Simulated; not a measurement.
# Band topology of RbLaS₂ with spin–orbit coupling, calculated with an electronic-structure code

Space group R-3m (No. 166), 4 atoms in the cell of the first input below: a = 8.030 Å, b = 8.030 Å, c = 8.030 Å, α = 31.04°, β = 31.04°, γ = 31.04°.

The volume is a measured one, the structure type a prototype's, with its volume kept and shape and atoms relaxed (pressure -1.0 GPa with this functional, without spin–orbit coupling). Functional: PBEsol.

Input:

```yaml
crystal:
  lattice:
    - [2.1488315329, 1.240628464, 7.6374162782]
    - [-2.1488315329, 1.240628464, 7.6374162782]
    - [0.0, -2.4812569279, 7.6374162782]
  atoms:
    - { symbol: Rb, position: [0.5, 0.5, 0.5] }
    - { symbol: La, position: [0.0, 0.0, 0.0] }
    - { symbol: S, position: [0.2679315618, 0.2679315618, 0.2679315618] }
    - { symbol: S, position: [0.7320684382, 0.7320684382, 0.7320684382] }
basis:
  ecutwfc: 420
  ecutrho_ratio: 4
kpoints:
  mp_grid: { grid: [6, 6, 6] }
hamiltonian:
  xc: pbesol
scf:
  occupations: { method: gaussian, width: 0.05 }
output:
  forces: true
  stress: true
  eigenvalues: true
  populations: true
  hubbard: { sites: [{ species: La, l: f }] }
  topological_invariants: true
magnetization:
  noncollinear: true
  spin_orbit: true
```

```bash
dft run input.yaml --threads 8 --pin off --max-ram 15360MiB --backend cpu --events-out ev --progress --plain --runs-dir out
```

Time: 61 s on 8 threads of Arm Neoverse V1, with other jobs on the host, peak memory 1.4 GiB.

Without spin–orbit coupling the gap on a 10×10×10 mesh is 2.56 eV. With it, in a separate run (self-consistent on 8×8×8, bands on 12×12×12), a gap of 2.52 eV parts the filled from the empty bands (a gap on a mesh is an upper bound, as the edges may lie between its points, so gaps on unlike meshes don't measure the coupling's effect alone). The indices are those of the lowest 32 bands, and their direct separation from the next band is open.

Odd-parity bands among them at the eight time-reversal-invariant momenta (inversion centre at 0.000 0.000 0.000):

| k | odd bands |
| --- | --- |
| 0.0 0.0 0.0 | 20 |
| 0.0 0.0 0.5 | 16 |
| 0.0 0.5 0.0 | 16 |
| 0.0 0.5 0.5 | 20 |
| 0.5 0.0 0.0 | 16 |
| 0.5 0.0 0.5 | 20 |
| 0.5 0.5 0.0 | 20 |
| 0.5 0.5 0.5 | 16 |

**Question.** What are the Z2 indices by the rule of Fu and Kane?

**Answer.** Each Kramers pair counts once, so δ = (−1)^(odd bands / 2): +, +, +, +, +, +, +, +. The product of all eight gives ν0, the products over the planes k_i = 1/2 the weak indices: (0;000). The Wilson-loop planes give (0;000).

**Question.** The cell is scaled in volume by 0.96 and 1.05 with the atoms carried along. Do the indices change?

**Answer.** No.

```tsv
volume ratio	pressure with spin–orbit coupling (GPa)	smallest direct separation sampled (eV)	at k	separation	Z2
0.96	1.1	2.662	0.00 -0.50 -0.50	open	(0;000)
1.00	-1.0	2.721	0.00 -0.50 -0.50	open	(0;000)
1.05	-3.0	2.773	0.00 -0.50 -0.50	open	(0;000)
```

Caveats: Kohn–Sham gaps are too small; Z2 indices don't see topology that rests on crystal symmetry, and an even number of inversions cancels; atoms feel forces of up to 0.20 eV/Å at volume ratio 1.05; atoms feel forces of up to 0.22 eV/Å at volume ratio 0.96.

RbLaS₂ is a topologically ordinary insulator at all three volumes. In the ionic picture of Rb⁺, La³⁺ and S²⁻, the filled states near the gap are mainly S 3p and the lowest empty ones mainly La 5d. Spin–orbit coupling in these shells is far too weak to invert bands across so wide a gap. The odd-band count does vary between momenta, but by an even number of Kramers pairs, so it reflects how the occupied orbitals combine in phase and isn't a sign of band inversion.

The smallest sampled direct separation lies above the overall gap, which suggests an indirect gap. This separation grows steadily with volume, probably because weaker La–La overlap narrows the 5d band and raises its lower edge. Compression therefore works towards closing the gap, but the change is slight and gives no hint of a nearby transition. The trivial indices require no gapless surface states protected by time reversal, though ordinary surface states from termination or defects remain possible.
